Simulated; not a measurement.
Level of theory: DFT PBE, scalar-relativistic, plane waves, PAW. Several structures of HfSiO₄ were relaxed, and the powder pattern of one of them was computed from 10° to 70° in 2θ (λ = 1.5406 Å; lines under 1 % are left out).

Cu Kα1 powder pattern (kinematic, no thermal factors).
2θ (°) (relative intensity): 22.95 (18), 24.33 (100), 25.32 (15), 34.43 (13), 34.91 (2), 41.16 (25), 42.19 (16), 43.62 (14), 44.02 (21), 46.89 (9), 49.84 (19), 51.99 (7), 54.03 (5), 55.89 (10), 56.54 (10), 57.54 (3), 59.77 (2), 64.13 (7), 64.16 (1), 65.96 (8), 66.86 (6), 68.95 (6), 69.10 (7)

Problem. Which structure gives it?
A.

```
Hf Si O
1.0
     0.00000    3.51512    3.87230
     2.56793    0.00000    3.87230
     2.56793    3.51512    0.00000
Hf Si O
1 1 4
Direct
  0.75000 0.75000 0.75000
  0.50000 0.50000 0.50000
  0.73784 0.26216 0.73784
  0.26216 0.73784 0.26216
  0.71814 0.71814 0.28186
  0.28186 0.28186 0.71814
```

B.

```
Hf Si O
1.0
     6.05248    0.00000    0.00000
     0.00000    4.94083    0.00000
     0.00000    0.00000    4.78981
Hf Si O
2 2 8
Direct
  0.50000 0.94286 0.80217
  0.00000 0.05714 0.30217
  0.50000 0.35368 0.23547
  0.00000 0.64632 0.73547
  0.79039 0.82714 0.59693
  0.70961 0.17286 0.09693
  0.29039 0.17286 0.09693
  0.20961 0.82714 0.59693
  0.00000 0.34932 0.59765
  0.50000 0.65068 0.09765
  0.00000 0.70336 0.06646
  0.50000 0.29664 0.56646
```

C.

```
Hf Si O
1.0
     0.00000    4.12785    4.12785
     4.12785    0.00000    4.12785
     4.12785    4.12785    0.00000
Hf Si O
1 1 4
Direct
  0.00000 0.00000 0.00000
  0.25000 0.25000 0.25000
  0.13583 0.13583 0.13583
  0.59251 0.13583 0.13583
  0.13583 0.13583 0.59251
  0.13583 0.59251 0.13583
```

Solution. A. Its strongest line, at 2θ = 24.33°, has d = λ/(2 sin θ) = 3.656 Å and is the (1 1 1) reflection of the conventional F222 cell with a = 5.136 Å, b = 7.030 Å, c = 7.745 Å. The others have their strongest lines at 29.9° (B); 18.6° (C).

The cells needn't be stable.
